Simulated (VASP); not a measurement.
Set up this calculation in VASP 6.6.1, as the native input.

| Item | Value |
| --- | --- |
| Task | single point |
| Functional | LDA |
| Potentials or basis | VASP PAW LDA potentials, release 64 (C, Si, H) |
| Cutoff | 450 eV |
| k mesh | 8 × 8 × 1 |
| Occupations | gaussian, width 0.05 eV |
| Spin | no spin polarisation |
| Further INCAR settings | ALGO = Normal; EDIFF = 1e-06; NBANDS = 28 |

The structure of Si2HC2 lies in POSCAR:

```
Si2HC2
1.0
    3.0800000000      0.0000000000      0.0000000000
   -1.5400000000      2.6673580000      0.0000000000
    0.0000000000      0.0000000000     23.7900000000
C Si H
4 4 2
Direct
    0.0000000000      0.0000000000      0.3222440000
    0.3333330000      0.6666670000      0.4256450000
    0.6666670000      0.3333330000      0.5311100000
    0.3333330000      0.6666670000      0.6360420000
    0.3333330000      0.6666670000      0.3467140000
    0.6666670000      0.3333330000      0.4519150000
    0.3333330000      0.6666670000      0.5570630000
    0.0000000000      0.0000000000      0.6616090000
    0.0000000000      0.0000000000      0.7189641744
    0.0000000000      0.0000000000      0.2755510000
```

The input as run:

INCAR

```
SYSTEM = Si2HC2
PREC = Accurate
ENCUT = 450
EDIFF = 1E-6
ISMEAR = 0
SIGMA = 0.05
LREAL = .FALSE.
LASPH = .TRUE.
NELM = 100
ALGO = Normal
ISIF = 2
LWAVE = .FALSE.
LCHARG = .FALSE.
GGA = CA
NBANDS = 28
```

KPOINTS

```
Automatic mesh
0
G
  8 8 1
  0 0 0
```

Potentials or basis: VASP PAW LDA potentials, release 64 (C, Si, H).

The run is started by

```bash
$ cat potpaw_LDA.64/C/POTCAR potpaw_LDA.64/Si/POTCAR potpaw_LDA.64/H/POTCAR > POTCAR
$ mpirun -np 1 vasp_std > vasp.out
```

Results of the run:

| Quantity | Value |
| --- | --- |
| Largest force | 3.072 eV/Å |
| Band gap on the k mesh | 2.47 eV, indirect (least direct gap 3.62 eV) |

Run time: 46 s on 1 thread of Intel(R) Xeon(R) Platinum 8375C CPU @ 2.90GHz (Ice Lake), on a shared host, peak memory 0.24 GiB.
